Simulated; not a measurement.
**Is this Zr₂TiC₃ stable against decomposition?**

These are results of DFT PBE, scalar-relativistic, plane waves, PAW, not measurements. All cells share a 420 eV cutoff and Γ-centred k meshes spaced at most about 0.3 Å⁻¹ (about 0.25 or finer for metals, 2π included). No spin polarisation.

Formation energies are uncorrected and refer to the elements' standard structures at the same level.

These are static total energies at zero pressure. The reference form of C is held partly by dispersion forces, which this level lacks.

The competitors are the elements and 10 reference phases of this chemical system (from databases or known types, among them Ti2C, Ti3C2, Ti8C5, TiC, Zr10C9, ZrC, ZrTi, ZrTi2), relaxed at the same level; other known phases may be missing.

The candidate was reached from: Zr and Ti ordered on rock salt sites.

```cif
data_structure
_symmetry_space_group_name_H-M 'P-3m1'
_symmetry_Int_Tables_number 164
_cell_length_a 3.2535
_cell_length_b 3.2535
_cell_length_c 7.9259
_cell_angle_alpha 90.000
_cell_angle_beta 90.000
_cell_angle_gamma 120.000
_cell_volume 72.66
loop_
_atom_site_label
_atom_site_type_symbol
_atom_site_symmetry_multiplicity
_atom_site_Wyckoff_symbol
_atom_site_fract_x
_atom_site_fract_y
_atom_site_fract_z
_atom_site_occupancy
Zr1 Zr 2 d 0.66667 0.33333 0.17360 1
Ti1 Ti 1 b 0.00000 0.00000 0.50000 1
C1 C 2 d 0.66667 0.33333 0.65315 1
C2 C 1 a 0.00000 0.00000 0.00000 1
```

Task: Where does it stand against these competitors?

Result: Not stable. Its formation energy is -0.798 eV/atom. The lowest competing mixture at this composition is this:

| phase | space group | source | share of atoms | ΔE_f (eV/atom) |
| --- | --- | --- | --- | --- |
| TiC | Fm-3m (No. 225) | textbook type | 0.3333 | -0.831 |
| ZrC | Fm-3m (No. 225) | textbook type | 0.6667 | -0.858 |

The mixture lies at -0.849 eV/atom, and the candidate lies 51 meV/atom above it. The candidate matches no cell in the subsets of the Crystallography Open Database and the Materials Project at hand. It is metastable at best. Checks: no imaginary mode on a 3×3×1 q mesh.
